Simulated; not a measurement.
Trial structure of TaAl5N6, not yet relaxed:

```
Ta Al N
1.0
     3.34265    0.00000    0.00000
    -1.67132    2.89482    0.00000
     0.00000    0.00000   16.18025
Ta Al N
1 5 6
Direct
  0.00000 0.00000 0.50000
  0.00000 0.00000 0.83333
  0.00000 0.00000 0.16667
  0.00000 0.00000 0.00000
  0.00000 0.00000 0.33333
  0.00000 0.00000 0.66667
  0.33333 0.66667 0.91667
  0.33333 0.66667 0.25000
  0.33333 0.66667 0.58333
  0.66667 0.33333 0.08333
  0.66667 0.33333 0.41667
  0.66667 0.33333 0.75000
```

Level of theory: DFT PBE, scalar-relativistic, plane waves, PAW. Settings: cutoff 420 eV, Γ-centred mesh 6×6×1 on the computed 12-atom cell, Gaussian smearing of 0.10 eV; no spin polarisation.

Formation energies are uncorrected and refer to the elements' standard structures at the same level (N₂ as a molecule).

Q: Estimate its pressure, forces and energy as it stands.

A: The pressure is -38.7 GPa (the mean over three directions, positive in compression), the largest force is 0.53 eV/Å, and the energy is −0.23 eV/atom against the elements. The shortest distance is 2.35 Å.

Q: Is it a good guess?

A: A rough one: relaxing gains about 0.76 eV/atom (the start's value is from the coarse mesh, so the gain is rough) in 14 ionic steps and ends at −1.00 eV/atom on the finer mesh. The symmetry stays P-3m1 (No. 164). The volume per atom shrinks by 30.9 %, from 13.0 to 9.0 Å³. The shortest distance goes from 2.35 Å (Al–N and Ta–N) to 2.03 Å (Al–N). Conventional cell: a = 2.871 Å, c = 15.164 Å. Around Ta lie 6 N at 2.25 Å, 2 Al at 2.69 Å and 6 Ta at 2.87 Å; around Al on a site of symmetry 3m lie 6 N at 2.06 Å; around N on its first site lie 6 Al at 2.06 Å; 4 more sites not described.

The last run used an 18×18×4 mesh (in the run's order of axes) for its 12-atom cell and Gaussian smearing of 0.10 eV. Spin–orbit coupling, which can matter for Ta, is left out. The relaxation can't lower the symmetry of the start, and the grade says only how near the guess is to its own end. A structure relaxed within its symmetry needn't be a true minimum. Another cell of TaAl5N6 relaxed alike, in P4/mmm, lies 26 meV/atom lower, so this cell isn't the stable form at this level.

Wall time of the runs with 12 atoms in the input, where recorded: PBE single point (3 runs), 2.9 to 13 s each; PBE cell relaxation (3 runs), 35 s to 2.9 min each. They ran on one thread of Arm Neoverse V2. Launch command: `dft run input.yaml --threads 1 --pin off --max-ram 2560MiB --backend cpu --events-out ev --progress --plain --runs-dir out`. The times give a sense of scale, and aren't a controlled comparison. The hosts were shared, and the program was a development build.
